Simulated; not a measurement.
The guess for Sn₂GeO₃ was proposed by analogy with related compounds (P4/nmm, No. 129). Its size is a guess.

```cif
data_structure
_symmetry_space_group_name_H-M 'P4/nmm:1'
_symmetry_Int_Tables_number 129
_cell_length_a 3.7500
_cell_length_b 3.7500
_cell_length_c 13.9000
_cell_angle_alpha 90.000
_cell_angle_beta 90.000
_cell_angle_gamma 90.000
_cell_volume 195.47
loop_
_atom_site_label
_atom_site_type_symbol
_atom_site_symmetry_multiplicity
_atom_site_Wyckoff_symbol
_atom_site_fract_x
_atom_site_fract_y
_atom_site_fract_z
_atom_site_occupancy
Sn1 Sn 2 c 0.50000 0.00000 0.74600 1
Sn2 Sn 2 c 0.00000 0.50000 0.92100 1
Ge1 Ge 2 c 0.00000 0.50000 0.58800 1
O1 O 4 f 0.50000 0.50000 0.66670 1
O2 O 2 a 0.50000 0.50000 0.00000 1
```

All numbers below come from DFT PBE, scalar-relativistic, plane waves, PAW. Cutoff 420 eV, Gaussian smearing, Γ-centred meshes. Cell and atoms relax first on a coarse mesh, the cell is then made exact in the group found at 0.06 to 0.08 Å, and last on a converged mesh; the steps can't lower the symmetry of their start. No spin polarisation.

A guess keeps its type if space group and coordination stay and the shape of the cell changes little (axis ratios within about 15 %, angles within 6°); the volume may change.

Q: Will the relaxed cell still be of the starting type?

A: It keeps its type. The symmetry stays P4/nmm (No. 129). The volume per atom grows by 9.0 %, from 16.3 to 17.8 Å³. The shortest distance goes from 2.17 Å (Ge–O) to 2.14 Å (Ge–O). The ratio c/a of the conventional cell changes by a factor of 1.05. Counting neighbours within 15 % of an atom's shortest distance, the start has Ge 4, O 4, Sn 4 and the end Ge 4, O 4, Sn 4.

The last run used a 10×10×4 mesh (in the run's order of axes) for its 12-atom cell and Gaussian smearing of 0.01 eV. No dispersion correction is applied, so the spacing and binding between layers, chains or molecules are poorly described. A later test with randomly moved atoms led to a structure 9 meV/atom lower, so this end is a saddle point or a shallow minimum. Another cell of the same search, in Pmn2_1, lies 16 meV/atom lower, so this cell isn't the stable form at this level.

Time and hardware: 3 of the runs behind this (PBE cell relaxation; inputs of 12 atoms) took 22 s to 14 min of wall time each, on one thread of Intel Xeon at 2.7 GHz. Launch command: `dft run input.yaml --threads 1 --pin off --max-ram 2560MiB --backend cpu --events-out ev --progress --plain --runs-dir out`. The hosts were shared, so the times are rough. The program was a development build.
